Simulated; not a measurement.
Energy ranking of NbInS4 structures

Method: DFT PBE, scalar-relativistic, plane waves, PAW. Settings: cutoff 420 eV, Γ-centred meshes spaced at most about 0.3 Å⁻¹, and about 0.25 Å⁻¹ or finer for metals (2π included), Gaussian smearing. Spin is collinear in cells that carry moments; the others ran without spin or lost their moments.

Formation energies are uncorrected and refer to the elements' standard structures at the same level.

These are static total energies at zero pressure. The comparison covers the computed candidates alone. No dispersion correction is applied, so the spacing and binding between layers, chains or molecules are poorly described (P-3m1, P4/mmm, P-6m2), and this can change margins and order among such cells. The zero gap of P-3m1 may come from the functional, which often closes small gaps. The reference form of S is held partly by dispersion forces, which this level lacks. The magnetic state reached may not be the lowest.

Invented guesses were relaxed alike, and ends that match in structure, energy and magnetic state were merged. ΔE counts from the first row. Coordination counts S atoms around In and Nb (those within 1.25 times the shortest such distance or 1.15 times the sum of covalent radii, 1.27 where that leaves under three; the shortest distance is added where it exceeds 1.18 times the sum of covalent radii). The ends were matched against large subsets of the Crystallography Open Database and the Materials Project, so a missing match doesn't prove that a structure is unreported.

| # | reached from | type and space group | atoms | Å³/atom | coordination | ΔE (meV/atom) | gap on mesh (eV) | moments | in databases |
| --- | --- | --- | --- | --- | --- | --- | --- | --- | --- |
| 1 | SrCaSi4 type (P-3m1) | P-3m1 (No. 164) | 6 | 22.8 | Nb 6, In 6 | 0 | 0.00 | none | no match |
| 2 | CeDyC4 type (P4/mmm) | P4/mmm (No. 123) | 6 | 22.2 | Nb 8, In 8 | 329 | 0.00 | none | no match |
| 3 | TiB4Mo type (P6/mmm) | P6/mmm (No. 191) | 6 | 18.3 | Nb 12, In 12 from 3.2 Å | 758 | 0.00 | none | no match |
| 4 | PrCu4Pd type (P-6m2) | P-6m2 (No. 187) | 6 | 23.5 | Nb 3, In 3 | 1282 | 0.00 | parallel, 2.1 μB | no match |
| 5 | MgBe4Cu type (F-43m) | F-43m (No. 216) | 6 | 18.4 | Nb 12, In 12 from 3.2 Å | 1372 | 0.00 | parallel, 1.8 μB | no match |

The lowest: Space group P-3m1 (No. 164), trigonal, a = 3.494 Å, c = 12.909 Å. Nb has 6 S at 2.51 Å; In is surrounded by 6 S at 2.60 Å; S on its first site has 3 In at 2.60 Å; S on its second site is surrounded by 3 Nb at 2.51 Å. Its energy over the elements is −0.55 eV/atom. Whether it is stable depends on the other phases of the system, which aren't compared here. An observed structure of this formula, if there is one, may be missing.

```cif
data_structure
_symmetry_space_group_name_H-M 'P-3m1'
_symmetry_Int_Tables_number 164
_cell_length_a 3.4945
_cell_length_b 3.4945
_cell_length_c 12.9091
_cell_angle_alpha 90.000
_cell_angle_beta 90.000
_cell_angle_gamma 120.000
_cell_volume 136.52
loop_
_atom_site_label
_atom_site_type_symbol
_atom_site_symmetry_multiplicity
_atom_site_Wyckoff_symbol
_atom_site_fract_x
_atom_site_fract_y
_atom_site_fract_z
_atom_site_occupancy
Nb1 Nb 1 a 0.00000 0.00000 0.00000 1
In1 In 1 b 0.00000 0.00000 0.50000 1
S1 S 2 d 0.66667 0.33333 0.62687 1
S2 S 2 d 0.66667 0.33333 0.11533 1
```

The second: Space group P4/mmm (No. 123), tetragonal, a = 3.128 Å, c = 13.601 Å. Nb is surrounded by 8 S at 2.64 Å and 4 Nb at 3.13 Å; In is surrounded by 8 S at 2.78 Å and 4 In at 3.13 Å; S on its first site has 4 Nb at 2.64 Å, 1 S at 2.90 Å and 4 S at 3.13 Å; S on its second site is surrounded by 4 In at 2.78 Å, 4 S at 3.13 Å and 1 S at 3.35 Å. Counting S atoms around In and Nb, the first has Nb 6, In 6 and the second has Nb 8, In 8. Shaken at random and relaxed again, row 1 came back. Cells without such a test can be saddle points. Some candidate types were left out of the draw beforehand, so a known form may be missing.
